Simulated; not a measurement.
Method: DFT PBE, scalar-relativistic, plane waves, PAW. All cells share a 420 eV cutoff and Γ-centred k meshes spaced at most about 0.3 Å⁻¹ (about 0.25 or finer for metals, 2π included). No spin polarisation.

All energies are static (0 K, no zero-point motion).

Question: Order these relaxed structures of Ti6Ge by energy, lowest first, with the energy over the lowest of them.
A.

```xyz
7
Lattice="-3.2398 3.2398 3.0188 3.2398 -3.2398 3.0188 3.2398 3.2398 -3.0188" Properties=species:S:1:pos:R:3 pbc="T T T"
Ti    1.6199    1.6199    1.5094
Ti    1.6199    1.6199   -1.5094
Ti   -1.6199    1.6199    1.5094
Ti    1.6199   -1.6199    1.5094
Ti    0.0000    3.2398    0.0000
Ti    3.2398    0.0000    0.0000
Ge    0.0000    0.0000    0.0000
```

B.

```xyz
7
Lattice="0.0000 3.9646 3.9646 3.9646 0.0000 3.9646 3.9646 3.9646 0.0000" Properties=species:S:1:pos:R:3 pbc="T T T"
Ti    0.0000    1.9823    1.9823
Ti    3.9646    1.9823    1.9823
Ti    1.9823    0.0000    1.9823
Ti    1.9823    3.9646    1.9823
Ti    1.9823    1.9823    0.0000
Ti    1.9823    1.9823    3.9646
Ge    0.0000    0.0000    0.0000
```

Answer: B (0 meV/atom), A (25 meV/atom). Forms: B Fm-3m; A I4/mmm. Counting Ti atoms around Ge (those within 1.25 times the shortest such distance or 1.15 times the sum of covalent radii; a plus sign parts nearer from farther groups): B has Ge 12; A has Ge 8+4. Both come from invented guesses. The lowest form computed isn't among them: it has space group P-62m (No. 189), 17.0 Å³/atom and lies 58 meV/atom below the best shown. Even the lowest of the cells shown lies +0.08 eV/atom against the elements.

For metals, differences of a few meV/atom aren't resolved. Cells relaxed within their symmetry can be saddle points. Some types were kept out of the candidates beforehand, so the set may lack a known form.
